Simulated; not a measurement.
Level of theory: DFT PBE, scalar-relativistic, plane waves, PAW. Each cell gets a short relaxation within its symmetry: 420 eV, a coarse mesh through Γ, smearing of 0.2 eV, at most 16 steps to 0.08 eV/Å and 0.8 GPa. No spin polarisation. Energies are free energies per atom, good to about 0.1 eV/atom between metallic cells, end volumes are rough, and groups of ends are read at 0.1 Å.

Two trial cells of ZnTe3P2Pt, not yet relaxed:

A.

```cif
data_structure
_symmetry_space_group_name_H-M 'P4/mmm'
_symmetry_Int_Tables_number 123
_cell_length_a 4.7123
_cell_length_b 4.7123
_cell_length_c 7.7683
_cell_angle_alpha 90.000
_cell_angle_beta 90.000
_cell_angle_gamma 90.000
_cell_volume 172.50
loop_
_atom_site_label
_atom_site_type_symbol
_atom_site_symmetry_multiplicity
_atom_site_Wyckoff_symbol
_atom_site_fract_x
_atom_site_fract_y
_atom_site_fract_z
_atom_site_occupancy
Zn1 Zn 1 d 0.50000 0.50000 0.50000 1
Te1 Te 2 g 0.00000 0.00000 0.29349 1
Te2 Te 1 a 0.00000 0.00000 0.00000 1
P1 P 2 e 0.00000 0.50000 0.50000 1
Pt1 Pt 1 c 0.50000 0.50000 0.00000 1
```

B.

```cif
data_structure
_symmetry_space_group_name_H-M 'R-3m:H'
_symmetry_Int_Tables_number 166
_cell_length_a 6.0527
_cell_length_b 6.0527
_cell_length_c 16.8739
_cell_angle_alpha 90.000
_cell_angle_beta 90.000
_cell_angle_gamma 120.000
_cell_volume 535.37
loop_
_atom_site_label
_atom_site_type_symbol
_atom_site_symmetry_multiplicity
_atom_site_Wyckoff_symbol
_atom_site_fract_x
_atom_site_fract_y
_atom_site_fract_z
_atom_site_occupancy
Zn1 Zn 3 a 0.00000 0.00000 0.00000 1
Te1 Te 9 d 0.16667 0.33333 0.83333 1
P1 P 6 c 0.66667 0.33333 0.69794 1
Pt1 Pt 3 b 0.66667 0.33333 0.83333 1
```

Question: Compare their energies before and after the relaxation.

Answer: As given, B is lower by 0.66 eV/atom. Relaxed, B is lower by 0.35 eV/atom, so the order holds. A goes from P4/mmm at 24.6 Å³/atom to P4/mmm at 28.8 Å³/atom and gains 0.76 eV/atom. B goes from R-3m at 25.5 Å³/atom to R-3m at 24.7 Å³/atom and gains 0.45 eV/atom. The closest pair in A goes from Te–Te at 2.28 Å to Zn–P at 2.26 Å. The closest pair in B goes from P–Pt at 2.28 Å to P–Pt at 2.23 Å. At the end: counting P or Te atoms around Pt and Zn (for each partner element, those within 1.25 times its shortest distance or 1.15 times the sum of covalent radii, where it is the nearest in units of that sum or under 1.3), A has Zn 4, Pt 4 and B has Zn 6, Pt 2. The lowest end among all the guesses of this search lies 0.21 eV/atom under the better of the two.

Spin–orbit coupling, which can matter for Pt and Te, is left out.

Timing: of two of the runs behind this (PBE cell relaxation; inputs of 7 atoms), the shorter needed 2.4 min of wall time and the longer 3.6 min, on one thread of Intel Xeon at 2.5 GHz (Skylake/Cascade Lake). Launch command: `dft run input.yaml --threads 1 --pin off --max-ram 2560MiB --backend cpu --events-out ev --progress --plain --runs-dir out`. The hosts were shared with other jobs. The program was a development build.
